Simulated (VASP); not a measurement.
Crystal: TlS.

```
Tl S
1.0
     0.00000    2.92866    2.92866
     2.92866    0.00000    2.92866
     2.92866    2.92866    0.00000
Tl S
1 1
Direct
  0.00000 0.00000 0.00000
  0.50000 0.50000 0.50000
```

The cell was built by a generator and needn't be a form met in nature.

| Quantity | Value |
| --- | --- |
| Program | VASP 6.6.1 |
| Task | relaxation of cell and atoms |
| Functional | LDA |
| Potentials or basis | VASP PAW LDA potentials, release 64 (Tl_d, S) |
| Cutoff | 600 eV |
| k mesh | 6 × 6 × 6 |
| Occupations | fermi-dirac, width 0.05 eV |
| Spin | no spin polarisation |

At the start: pressure -4.8 GPa; volume 25.12 Å³/atom.

Where does the relaxation end?

Over 3 steps the energy falls by 37.0 meV/atom and the volume is 22.87 Å³/atom (-9.0 %); space group Fm-3m (No. 225, to 0.05 Å).

The path:
```
step  energy change (eV)  largest force (eV/Å)  pressure (GPa)  volume (Å³)
   1              0.0000                0.0000           -4.79        50.24
   2             -0.0712                0.0000            1.15        44.97
   3             -0.0740                0.0000            0.04        45.73
```

Final structure:
```
Tl S
1.0
     0.00000    2.83838    2.83838
     2.83838    0.00000    2.83838
     2.83838    2.83838    0.00000
Tl S
1 1
Cartesian
  0.0000 0.0000 0.0000
  2.8384 2.8384 2.8384
```

Timing: the LDA cell relaxation behind this (2 atoms in its input) took 21 s of wall time on one MPI rank of Intel Xeon Platinum 8488C (Sapphire Rapids). Launch command: `mpirun -np 1 vasp_std > vasp.out`. The host was shared with other jobs.
